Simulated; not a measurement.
# Notes on YHg

```
Hg Y
1.0
     3.71755    0.00000    0.00000
     0.00000    3.71755    0.00000
     0.00000    0.00000    3.71755
Hg Y
1 1
Direct
  0.00000 0.00000 0.00000
  0.50000 0.50000 0.50000
```

The numbers come from plane-wave PAW DFT: PBE, no spin polarisation, 420 eV, 9×9×9 Γ-centred k points, gaussian occupations (width 0.0894 eV). Nothing was relaxed.

Stress: The pressure is 0.5 GPa (compression positive), so with the atoms held at these fractions the cell would first expand.
Charges: Bader charges in e: Y +1.52, Hg -1.52. In the mean Y gives up most and Hg takes most.
Electronic structure: It is a metal, with about 2.5 states/eV a cell as the mean within 0.25 eV of the Fermi level, mostly Y d (82 %).
Formation energy: -0.53 eV an atom against the elements' usual phases (free molecules for gases, crystals otherwise, with no correction for O₂ or N₂), so it is bound against them; other compounds may still compete. Relaxing would lower it.

Origin: a known structure type with other elements, at an estimated volume, so it need not be a known compound. Caveats: many states at the Fermi level without spin polarisation, so a magnetic state may lie lower.

Cost: 12 s on 1 thread of Arm Neoverse V1, on a shared host, peak memory 0.34 GiB (start from a saved density). The time holds forces, stress, Bader, DOS, bands, ELF.
